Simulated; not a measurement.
## Is this Ba2ZrO4 structure a true minimum?

The cell was reached from a generator's guess, though it ends in a space group that the part of the Crystallography Open Database at hand lists for this formula.

Level of theory: DFT PBE, scalar-relativistic, plane waves, PAW. Settings: cutoff 420 eV, Γ-centred mesh 8×8×8 on the computed 7-atom cell, Gaussian smearing of 0.02 eV; no spin polarisation.

The cell below (7 atoms, space group I4/mmm (No. 139)) is relaxed within its symmetry.

```xyz
7
Lattice="-2.1108 2.1108 6.7560 2.1108 -2.1108 6.7560 2.1108 2.1108 -6.7560" Properties=species:S:1:pos:R:3 pbc="T T T"
Ba    0.0000    0.0000    4.7656
Ba    0.0000    0.0000    8.7463
Zr    0.0000    0.0000    0.0000
O     0.0000    2.1108    0.0000
O     2.1108    0.0000    0.0000
O     0.0000    0.0000   11.3832
O     0.0000    0.0000    2.1287
```

For the test it was strained at random (σ = 1.5 % a component), the atoms were moved at random (σ = 0.05 Å), and all was relaxed again on a coarse 4×4×4 mesh (in the run’s order of axes) with 0.10 eV smearing, with no symmetry imposed.

Task: Is the structure stable against such a distortion?

Result: It returns, within 1 meV/atom of the unmoved cell on that mesh and with the same symmetry when read at 0.1 Å. No instability shows in this cell; modes of other wave vectors, which need another repeat, aren't tested.

Wall time of the runs with 7 atoms in the input, where recorded: PBE single point, 5.7 s; PBE cell relaxation (2 runs), 1.7 to 2.3 min each. They ran on one thread of Intel Xeon Platinum 8259CL (Skylake/Cascade Lake). Each time covers all that its run computed. The hosts were shared with other jobs. The program was a development build.
